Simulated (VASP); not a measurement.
Crystal: Ga2SbAs.

```
CELL_PARAMETERS angstrom
2.09030 1.20684 6.82145
-2.09030 1.20684 6.82145
0.00000 -2.41367 6.82145
ATOMIC_POSITIONS crystal
As 0.00014 0.00014 0.00014
Sb 0.50008 0.50008 0.50008
Ga 0.62976 0.62976 0.62976
Ga 0.12002 0.12002 0.12002
```

The cell was built by a generator and needn't be a form met in nature.

Base run:

- Program: VASP 6.6.1
- Functional: PBE
- Potentials or basis: VASP PAW PBE potentials, release 64 (As, Sb, Ga_d)
- Cutoff: 520 eV
- k mesh: 8 × 8 × 8
- Occupations: fermi-dirac, width 0.02 eV
- Spin: no spin polarisation

Its results: band gap on the k mesh none (metal or under the smearing width); pressure 2.4 GPa; largest force 0.056 eV/Å.

Q: The run is repeated on the same cell with these changes: functional from PBE to r2SCAN; further incar settings from ALGO = Fast; EDIFF = 1e-06; NBANDS = 26 to ALGO = Normal; EDIFF = 1e-06; NBANDS = 26. What comes out?

A: Band gap on the k mesh none (metal or under the smearing width); pressure 0.0 GPa; largest force 0.006 eV/Å.

Caveats: the PAW data sets were made with another functional, which shifts forces and pressure a little (some runs).

Wall times with 4 atoms in the input: PBE single point, 3.9 min; r2SCAN single point, 13 min. They ran on one MPI rank of Intel Xeon 6975P-C (Granite Rapids). Launch command: `mpirun -np 1 vasp_std > vasp.out`. This isn't a like-for-like benchmark. The hosts were shared with other jobs, which can slow a run.
